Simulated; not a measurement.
Computed with an electronic-structure code, DFT PBE, scalar-relativistic, plane waves, PAW, and for the lanthanide a 4f-in-core norm-conserving potential. Settings: cutoff 660 eV, Γ-centred meshes spaced at most about 0.3 Å⁻¹, and about 0.25 Å⁻¹ or finer for metals (2π included), Gaussian smearing. No spin polarisation.

Each guess is relaxed in cell and atoms at zero pressure, on a coarse mesh first where it starts far from rest and then on a converged one. The steps can't lower the symmetry of the start, but it can rise. Energies are static (0 K, no zero-point motion).

Two unrelaxed guesses for Pr3F:

Guess 1.

Space group Fm-3m (No. 225). a = 7.186 Å, b = 7.186 Å, c = 7.186 Å, α = 90.00°, β = 90.00°, γ = 90.00°
```csv
atom,site,symmetry,x,y,z
Pr,8c,-43m,0.2500,0.2500,0.7500
Pr,4a,m-3m,0.0000,0.0000,0.0000
F,4b,m-3m,0.5000,0.0000,0.0000
```

Guess 2.

Space group P6_3/mmc (No. 194). a = 7.250 Å, b = 7.250 Å, c = 5.720 Å, α = 90.00°, β = 90.00°, γ = 120.00°
```tsv
atom	site	symmetry	x	y	z
Pr	6h	mm2	0.1645	0.3291	0.2500
F	2d	-6m2	0.6667	0.3333	0.2500
```

**Question.** Where do they end, and which end is lower?

**Answer.** Guess 2 ends lower, by 0.52 eV/atom. Guess 1: Fm-3m at 23.2 Å³/atom → Fm-3m (BiF3 (D0_3) type) at 29.6 Å³/atom; Guess 2: P6_3/mmc at 32.5 Å³/atom → P6_3/mmc at 30.7 Å³/atom. Counting Pr atoms around F (those within 1.25 times the shortest such distance or 1.15 times the sum of covalent radii, 1.27 where that leaves under three; a plus sign parts nearer from farther groups; the shortest distance is added where it exceeds 1.18 times the sum of covalent radii), the end of guess 1 has F 8+6 from 3.4 Å and the end of guess 2 has F 6. End of guess 1. Conventional cell: a = 7.799 Å. Pr on a site of symmetry -43m is surrounded by 4 F at 3.38 Å, 4 Pr at 3.38 Å and 6 Pr at 3.90 Å; Pr on a site of symmetry m-3m has 8 Pr at 3.38 Å and 6 F at 3.90 Å; around F lie 8 Pr at 3.38 Å and 6 Pr at 3.90 Å. End of guess 2. Conventional cell: a = 9.003 Å, c = 3.500 Å. Pr is surrounded by 2 F at 2.76 Å and 8 Pr at 3.50–3.69 Å; F has 6 Pr at 2.76 Å and 2 F at 3.50 Å.

Ends held by symmetry can be saddle points.

The lanthanide is trivalent by construction, without f bands, f moments or other valences.
